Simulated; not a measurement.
# Polymorphs of GaAs₅

These are results of DFT PBE, scalar-relativistic, plane waves, PAW, not measurements. All cells share a 420 eV cutoff and Γ-centred k meshes spaced at most about 0.3 Å⁻¹ (about 0.25 or finer for metals, 2π included). No spin polarisation.

Energies over the elements count from the elements' standard structures at the same level, with no fitted energy shifts.

All energies are static (0 K, no zero-point motion). The comparison covers the computed candidates alone. The reference form of As is held partly by dispersion forces, which this level lacks.

Invented guesses were relaxed alike, and ends that match in structure were merged. ΔE counts from the first row. Coordination counts As atoms around Ga (those within 1.25 times the shortest such distance or 1.15 times the sum of covalent radii; a plus sign parts nearer from farther groups; the shortest distance is added where it is long for a bond). The ends were matched against large subsets of the Crystallography Open Database and the Materials Project, so a missing match doesn't prove that a structure is unreported.

```
#         reached from     type and space group  atoms  Å³/atom        coordination  ΔE (meV/atom)  gap on mesh (eV)  in databases
1          random cell         P6/mmm (No. 191)      6     20.7  Ga 2+12 from 3.0 Å              0              0.00      no match
2   Mg5Sc type (P-62m)          P-62m (No. 189)      6     20.0    Ga 12 from 3.0 Å             63              0.00      no match
3  CePt5 type (P6/mmm)  CaCu5, P6/mmm (No. 191)      6     21.6  Ga 6+12 from 3.1 Å            145              0.00      no match
4   LuCu5 type (F-43m)          F-43m (No. 216)      6     20.7    Ga 16 from 3.3 Å            171              0.00      no match
5          random cell         P4/mmm (No. 123)      6     32.0              Ga 2+4            287              0.00      no match
```

The lowest: Space group P6/mmm (No. 191), hexagonal, a = 4.925 Å, c = 5.917 Å. Ga is surrounded by 2 As at 2.96 Å and 12 As at 3.31 Å; As on a site of symmetry 3m is surrounded by 1 As at 2.53 Å, 3 As at 2.84 Å, 3 As at 3.11 Å and 3 Ga at 3.31 Å; As on a site of symmetry 6/mmm is surrounded by 2 Ga at 2.96 Å and 12 As at 3.11 Å. Its energy over the elements is +0.30 eV/atom. The separate elements lie lower, so it is unstable against them. An observed structure of this formula, if there is one, may be missing.

```yaml
crystal:
  lattice:
    - [4.92488, 0.00000, 0.00000]
    - [-2.46244, 4.26507, 0.00000]
    - [0.00000, 0.00000, 5.91697]
  atoms:
    - { symbol: Ga, position: [0.00000, 0.00000, 0.00000] }
    - { symbol: As, position: [0.33333, 0.66667, 0.71372] }
    - { symbol: As, position: [0.33333, 0.66667, 0.28628] }
    - { symbol: As, position: [0.66667, 0.33333, 0.28628] }
    - { symbol: As, position: [0.66667, 0.33333, 0.71372] }
    - { symbol: As, position: [0.00000, 0.00000, 0.50000] }
```

The second: Space group P-62m (No. 189), hexagonal, a = 5.185 Å, c = 5.156 Å. Ga is surrounded by 12 As at 2.97–2.99 Å; As on a site of symmetry m2m has 2 As at 2.57 Å, 2 Ga at 2.97 Å and 8 As at 3.18–3.23 Å; around As on a site of symmetry -6 lie 3 As at 2.99 Å, 3 Ga at 2.99 Å and 6 As at 3.18 Å. Counting As atoms around Ga, the first has Ga 2+12 from 3.0 Å and the second has Ga 12 from 3.0 Å. The first holds As–As pairs (shortest 2.53 Å); the second holds As–As units of three or more atoms (shortest 2.57 Å). Cells relaxed within their symmetry can be saddle points. Some types were kept out of the candidates beforehand, so the set may lack a known form.

None of these cells offers a plausible GaAs₅ phase. Even the lowest lies 0.30 eV/atom above the elements, and this understates the driving force for decomposition, since zinc-blende GaAs is itself stable against them and GaAs plus arsenic is the natural competitor.

The likely reason is a mismatch between bonding and structure. Gallium and arsenic favour directional covalent bonds, tetrahedral in GaAs and pyramidal with a lone pair in elemental arsenic, whereas most of these cells impose the crowded surroundings of intermetallics. In the lowest, the nearest Ga–As contacts, at 2.96 Å, are far longer than normal bonds, while the As–As pair at 2.53 Å is close to a single bond. Arsenic thus keeps some covalent bonding, but gallium is poorly bound, and the vanishing gaps suggest metallic states instead of a closed-octet network.

Packing density alone doesn't set the order: the first and fourth rows share 20.7 Å³/atom yet differ by 171 meV/atom, and the most open cell is the highest in energy.
